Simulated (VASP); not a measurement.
CdTe: single point with r2SCAN

**The experiment to reproduce.**

From a printed reference work, data compilation, for a bulk crystal of CdTe at 0 K: band gap 1.607 eV.

The system is CdTe.

```
Cd Te
1.0
     0.00000    3.27788    3.27788
     3.27788    0.00000    3.27788
     3.27788    3.27788    0.00000
Cd Te
1 1
Direct
  0.00000 0.00000 0.00000
  0.75000 0.75000 0.75000
```

```
Program             : VASP 6.6.1
Task                : single point
Functional          : r2SCAN
Potentials or basis : VASP PAW PBE potentials, release 64 (Cd, Te)
Cutoff              : 550 eV
k mesh              : 6 × 6 × 6
Occupations         : gaussian, width 0.01 eV
Spin                : no spin polarisation
```

```
Pressure               : 0.1 GPa
Band gap on the k mesh : 1.16 eV
```

Levels at points of the mesh, in eV from the valence-band top:
| k point | band 5 | band 6 | band 7 | band 8 | band 9 | band 10 | band 11 | band 12 | band 13 | band 14 |
| --- | --- | --- | --- | --- | --- | --- | --- | --- | --- | --- |
| (0.00, 0.00, 0.00) | -8.19 | -8.19 | 0.00 | 0.00 | 0.00 | 1.16 | 5.05 | 5.05 | 5.05 | 7.87 |
| (0.50, 0.00, 0.00) | -8.19 | -7.85 | -4.30 | -0.74 | -0.74 | 2.19 | 5.60 | 5.60 | 7.38 | 9.10 |
| (0.50, 0.50, 0.00) | -8.17 | -7.71 | -4.18 | -1.79 | -1.79 | 2.95 | 2.99 | 9.26 | 9.64 | 9.64 |

Run time: 86 s on 1 thread of Intel(R) Xeon(R) Processor (Emerald Rapids) (shared host), peak memory 0.22 GiB.

Against the measured gap of CdTe, 1.607 eV (0 K; a printed reference work, data compilation), the calculated 1.16 eV is off by -0.45 eV. Spin-orbit coupling on Cd, Te is left out. The value is that of r2SCAN, without temperature or zero-point motion.

Caveat: the PAW data sets were made with another functional, which shifts forces and pressure a little; spin-orbit coupling is left out, which moves the levels of the heavy elements.
